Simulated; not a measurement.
Method: DFT PBE, scalar-relativistic, plane waves, PAW. Settings: cutoff 420 eV, Γ-centred meshes spaced at most about 0.3 Å⁻¹, and about 0.25 Å⁻¹ or finer for metals (2π included), Gaussian smearing. Cells run with spin keep no moment; the others have no spin polarisation.

Temperature and zero-point effects are left out.

Compare these two cells of Sn₃Ru, each relaxed at this level.

A. Space group Pm-3n (No. 223), cubic, a = 5.593 Å. Sn is surrounded by 2 Sn at 2.80 Å, 4 Ru at 3.13 Å and 8 Sn at 3.42 Å; Ru has 12 Sn at 3.13 Å.

B. Space group P4/mmm (No. 123), tetragonal, a = 4.869 Å, c = 3.708 Å. Around Sn on a site of symmetry mmm lie 4 Ru at 3.06 Å, 4 Sn at 3.06 Å, 4 Sn at 3.44 Å and 2 Sn at 3.71 Å; around Sn on a site of symmetry 4/mmm lie 8 Sn at 3.06 Å, 4 Ru at 3.44 Å and 2 Sn at 3.71 Å; Ru has 8 Sn at 3.06 Å, 4 Sn at 3.44 Å and 2 Ru at 3.71 Å.

**Question.** Which is lower in energy, and by how much?

**Answer.** A is lower, by 92 meV/atom. A has the A15 type, space group Pm-3n (No. 223), 21.9 Å³/atom and no gap on its mesh; B has Sn and Ru ordered on bcc sites, space group P4/mmm (No. 123), 22.0 Å³/atom and no gap. Counting all near atoms (those within 1.25 times the shortest distance at each site; a plus sign parts nearer from farther groups), A has Sn 2+12, Ru 12 and B has Sn 8+6, Ru 8+6. Even the lower one lies +0.35 eV/atom against the reference forms of the elements (uncorrected), so neither is stable at this level. Both come from invented guesses. The lowest form computed isn't among them: it has space group Cmcm (No. 63), 21.9 Å³/atom and lies 0.39 eV/atom below the best shown.

Cells relaxed within their symmetry can be saddle points. Some candidate types were left out of the draw beforehand, so a known form may be missing.
